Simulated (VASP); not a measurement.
A run of VASP 6.6.1:

INCAR

```
SYSTEM = GePt
ALGO = Fast
EDIFF = 1E-6
ENCUT = 520
GGA = PE
ISIF = 2
ISMEAR = 0
LASPH = .True.
LCHARG = .False.
LREAL = .False.
LWAVE = .False.
NBANDS = 58
NELM = 60
PREC = Accurate
SIGMA = 0.1
```

Contents of KPOINTS:

```
k-points
0
Gamma
  3 3 1
  0 0 0
```

File POSCAR:

```
GePt
1.0
    6.1147910000      0.0000000000      0.0000000000
    0.0114860000      5.7776630000      0.0000000000
    0.0000000000      0.0000000000     13.2748540000
Pt Ge
4 4
Direct
    0.1847692918      0.0196236783      0.0655326981
    0.7201311621      0.4976015389      0.2117477149
    0.2975414940      0.4969485067      0.0674365232
    0.8105963913      0.0128401397      0.2065667163
    0.5983861203      0.1833481807      0.0689365774
    0.0896735157      0.3110041205      0.2160850131
    0.9080801575      0.6885448321      0.0722328095
    0.4057904810      0.8363241331      0.2084154749
```

Potentials or basis: VASP PAW PBE potentials, release 64 (Pt, Ge_d).

Launch:

```sh
$ cat potpaw_PBE.64/Pt/POTCAR potpaw_PBE.64/Ge_d/POTCAR > POTCAR
$ mpirun -np 1 vasp_std > vasp.out
```

Hardware: 1 thread of Intel(R) Xeon(R) 6975P-C (Granite Rapids), on a shared host.

Question: Estimate the wall time of this run.

Answer: Wall time 3.1 min on 1 thread of Intel(R) Xeon(R) 6975P-C (Granite Rapids), on a shared host, peak memory 0.55 GiB. Counts: scf iterations 22, k points 5.
